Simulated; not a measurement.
Computed with DFT PBE, scalar-relativistic, plane waves, PAW. All cells share a 420 eV cutoff and Γ-centred k meshes spaced at most about 0.3 Å⁻¹ (about 0.25 or finer for metals, 2π included). No spin polarisation.

All energies are static (0 K, no zero-point motion).

Task: Order these relaxed structures of GeCl3 by energy, lowest first, with the energy over the lowest of them.
A.

```
Ge Cl
1.0
     4.41372    0.00000    0.00000
     0.00000    4.41372    0.00000
     0.00000    0.00000    4.41372
Ge Cl
1 3
Direct
  0.00000 0.00000 0.00000
  0.00000 0.50000 0.50000
  0.50000 0.00000 0.50000
  0.50000 0.50000 0.00000
```

B.

```
Ge Cl
1.0
    -3.10964    3.10964    2.56267
     3.10964   -3.10964    2.56267
     3.10964    3.10964   -2.56267
Ge Cl
1 3
Direct
  0.50000 0.50000 0.00000
  0.75000 0.25000 0.50000
  0.25000 0.75000 0.50000
  0.00000 0.00000 0.00000
```

C.

```
Ge Cl
1.0
     5.49528    0.00000    0.00000
     0.00000    5.49528    0.00000
     0.00000    0.00000    5.49528
Ge Cl
2 6
Direct
  0.00000 0.00000 0.00000
  0.50000 0.50000 0.50000
  0.25000 0.00000 0.50000
  0.50000 0.75000 0.00000
  0.75000 0.00000 0.50000
  0.50000 0.25000 0.00000
  0.00000 0.50000 0.75000
  0.00000 0.50000 0.25000
```

D.

```
Ge Cl
1.0
     6.95770    0.00000    0.00000
    -3.47885    6.02554    0.00000
     0.00000    0.00000    6.14873
Ge Cl
2 6
Direct
  0.00000 0.00000 0.00000
  0.00000 0.00000 0.50000
  0.28091 0.00000 0.25000
  0.28091 0.28091 0.75000
  0.00000 0.28091 0.25000
  0.71909 0.00000 0.75000
  0.71909 0.71909 0.25000
  0.00000 0.71909 0.75000
```

Result: D (0 meV/atom), C (494 meV/atom), B (534 meV/atom), A (731 meV/atom). Forms: D P6_3/mcm; C Pm-3n; B I4/mmm; A Pm-3m. Counting Cl atoms around Ge (those within 1.25 times the shortest such distance or 1.15 times the sum of covalent radii; the shortest distance is added where it is long for a bond): D has Ge 6; C has Ge 12 from 3.1 Å; B has Ge 2; A has Ge 12 from 3.1 Å. All come from invented guesses.

Weakly bound directions are ill-defined at this level, which has no dispersion term (P6_3/mcm, I4/mmm), and this can change margins and order among such cells. In I4/mmm, Pm-3m an odd number of electrons in the primitive cell allows no gap without spin; a larger cell or a magnetic state could open one. A magnetic state wasn't ruled out in cells without spin, among them I4/mmm, Pm-3m. Cells relaxed within their symmetry can be saddle points. Some types were kept out of the candidates beforehand, so the set may lack a known form.
